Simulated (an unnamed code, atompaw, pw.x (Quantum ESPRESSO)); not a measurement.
osmium: does the PAW (atompaw) potential hold in the solid?

```json
{
  "Element": "Os",
  "Generator": "atompaw 4.2.0.5",
  "Type": "PAW",
  "Functional": "LDA (PW92)",
  "Relativity": "scalar-relativistic",
  "Frozen core": "[Kr] 4d10 4f14",
  "Valence charge": "16",
  "Reference configuration": "5s2 5p6 5d6 6s2 6p0",
  "Partial waves": "5s (bound): rc 1.90 bohr; 6s (bound): rc 2.20 bohr; 5p (bound): rc 1.85 bohr; 6p (bound, empty): rc 1.90 bohr; 5d (bound): rc 2.20 bohr; 5d channel at 0.05 Ry: rc 2.20 bohr",
  "Local potential": "troulliermartins scheme with l = 3 at -0.5 Ry, radius 2.15 bohr",
  "Core correction": "smooth core density matched at 1.75 bohr",
  "Augmentation charge": "sinc compensation charge, radius 1.75 bohr; PAW radius 2.20 bohr; waves and projectors: custom polynom2 7 10 vanderbiltortho"
}
```

Crystal test: fcc Os in pw.x 7.5, no spin, 15³ k-points, Fermi–Dirac smearing 0.01 Ry, cutoffs 75/750 Ry. The reference is all-electron LAPW (unnamed code) with the same functional, mesh and smearing; V0 and B0 come from Birch–Murnaghan fits to the pressures at five volumes. Errors are pseudo minus all-electron; Δ is the rms difference of the E(V) curves that follow from these fits, minima aligned, over ±6 % about the mean V0. Mesh and smearing are coarse, so the numbers serve the comparison and aren't converged zero-temperature values; the lattice is a test structure that the element need not adopt.

All-electron: a0 = 3.803 Å (V0 = 13.75 Å³/atom), B0 = 438.1 GPa.

**Question.** How far does the potential miss the all-electron equation of state?

**Answer.** mean pressure error (GPa): +0.22; a0 (Å): 3.803; a0 error (%): +0.02; B0 error (%): +0.4; Δ (meV/atom): 0.7.

```
V (Å³/atom)  P all-electron (GPa)  P pseudo (GPa)
     13.048                 25.89           26.28
     13.392                 12.24           12.52
     13.735                  0.40            0.63
     14.078                 -9.85           -9.72
     14.422                -18.72          -18.63
```

**Question.** At the middle volume, how do free energy and pressure move when the wave cutoff is lowered (ecutrho held at 750 Ry)?

**Answer.**

```csv
cutoff (Ry),shift of F (meV/atom),shift of P (GPa)
34,+10.9,-0.06
45,+8.9,-0.08
60,+2.2,-0.13
```

The run at the middle volume (120 k-points, 11 iterations) took about 21 s on one core of a shared host (AMD EPYC 9R45 96-Core Processor, 96 threads, 376 GiB, load 67).
